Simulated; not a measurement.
Suppose ScAlN2 takes space group I4_1/amd (No. 141), with Sc on 4a; Al on 4b; N on 8e. This trial cell of ScAlN2 was written down by chemical analogy.

These are results of DFT PBE, scalar-relativistic, plane waves, PAW, not measurements. Cutoff 420 eV, Γ-centred mesh, Gaussian smearing, no spin polarisation.

The zero of energy is the elements' standard structures at the same level (N₂ as a molecule); no fitted shifts are applied.

Question: Which cell and coordinates does it relax to?

Answer:

Space group I4_1/amd:1 (No. 141). a = 4.394 Å, b = 4.394 Å, c = 8.394 Å, α = 90.00°, β = 90.00°, γ = 90.00°
```csv
atom,site,symmetry,x,y,z
Sc,4a,-4m2,0.0000,0.5000,0.2500
Al,4b,-4m2,0.5000,0.0000,0.2500
N,8e,2mm.,0.5000,0.0000,0.4879
```

Sc is surrounded by 6 N at 2.20 Å, 4 Sc at 3.04 Å and 8 Al at 3.04–3.11 Å; around Al lie 2 N at 2.00 Å, 4 N at 2.20 Å, 4 Al at 3.04 Å and 8 Sc at 3.04–3.11 Å; N has 1 Al at 2.00 Å, 2 Al at 2.20 Å and 3 Sc at 2.20 Å. Another local minimum with the same sites may exist.

Question: Where does its energy lie, and is it a metal?

Answer: The energy over the elements is −1.422 eV/atom. The gap on the 10×10×10 mesh of the 8-atom cell is 0.98 eV.

The last run used Gaussian smearing of 0.02 eV. Kohn–Sham gaps at this level usually fall short of measured ones. A structure relaxed within its symmetry needn't be a true minimum. Another cell of the same search, in Pna2_1, lies 53 meV/atom lower, so this cell isn't the stable form at this level.

Cost: 3 of the runs behind this (PBE cell relaxation; inputs of 8 to 16 atoms) took 8 to 84 s of wall time each, on one thread of Intel Xeon 6975P-C (Granite Rapids). Launch command: `dft run input.yaml --threads 1 --pin off --max-ram 2560MiB --backend cpu --events-out ev --progress --plain --runs-dir out`. The hosts were shared, so the times are rough. The program was a development build.
